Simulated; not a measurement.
Runs of the program on TiTe. Symmetry: Pm-3m, No. 221, cubic system. The conventional cell has a = 3.631 Å, b = 3.631 Å, c = 3.631 Å, α = 90.00°, β = 90.00°, γ = 90.00°. Ti (site symmetry m-3m) has 8 Te at 3.14 Å as nearest neighbours. Te (site symmetry m-3m) has 8 Ti at 3.14 Å as nearest neighbours. The cell comes from a database or a generator and needn't be the stable form of this composition.

```tsv
task	level	spin	cell	k mesh	cutoff (eV)	points for each segment of the path	gap on the mesh (eV)	pressure (GPa)	relaxed volume (Å³/atom)
single point	HF	off	as given	4 × 4 × 4	420	-	none	-6.7	-
relaxation of cell and atoms	HF	off	relaxed	4 × 4 × 4	420	-	none	0.0	21.66
relaxation of cell and atoms	HSE06	off	relaxed	4 × 4 × 4	420	-	none	0.0	19.57
relaxation of cell and atoms	HSEsol	off	relaxed	4 × 4 × 4	420	-	none	0.0	19.01
single point	r2SCAN0	off	as given	4 × 4 × 4	500	-	none	(c)	-
single point	HSE06	SOC, no magnetisation	as given	3 × 3 × 3	420	-	none	(b)	-
relaxation of cell and atoms	HSE03	off	relaxed	4 × 4 × 4	420	-	none	0.0	19.63
single point	r2SCAN50	off	as given	4 × 4 × 4	500	-	none	-15.2	-
band structure	HSEsol	off	as given	4 × 4 × 4	420	4	none	-15.6	-
band structure	HSE03	off	as given	4 × 4 × 4	420	4	none	(d)	-
single point	r2SCANh	off	as given	4 × 4 × 4	500	-	none	(a)	-
```

Alike in all rows: potentials or basis built-in PAW; smearing fermi-dirac 0.05 eV; the mesh is coarse, so values aren't converged.

Task: Estimate the missing entries.

Result: (a) -12.6; (b) -12.7; (c) -13.6; (d) -13.1.

Caveats: all runs use coarse meshes; the PAW data sets come from PBE, with cores solved anew for the run's functional, which leaves a small shift of forces and pressure; the thresholds are loose for stress (some runs); the plane-wave basis is chosen anew once the cell has moved, so the energies of steps on either side of that aren't comparable (some runs); the volume moved by over 15 % (some runs); so large a pressure means that the cell lies far from this level's equilibrium, or that cutoff or potentials fall short (some runs); spin-orbit coupling is left out, which moves the levels of the heavy elements (some runs).

A k mesh can miss the band edges, and rows without SOC leave out spin-orbit coupling on Te.

A gap of «none» marks a metal or a gap under the smearing width.

Cost: 11 timed runs behind this (inputs of 2 atoms) took 12 s to 3.2 min of wall time each (median 38 s), on 2 threads of AMD EPYC 7R13 (Zen 3) or Arm Neoverse V1, plus one NVIDIA H100 GPU for 8 of the runs. Of these: r2SCAN0 single point, 12 s on one NVIDIA H100 GPU, with 2 threads; r2SCAN50 single point, 22 s on one NVIDIA H100 GPU, with 2 threads; HSEsol cell relaxation, 37 s on one NVIDIA H100 GPU, with 2 threads; HSE03 cell relaxation, 57 s on 2 threads; HSEsol band structure, 72 s on 2 threads; HSE06 cell relaxation, 3.2 min on one NVIDIA H100 GPU, with 2 threads. Each time covers all that its run computed. The hosts were shared, so the times are rough. The program was a development build.
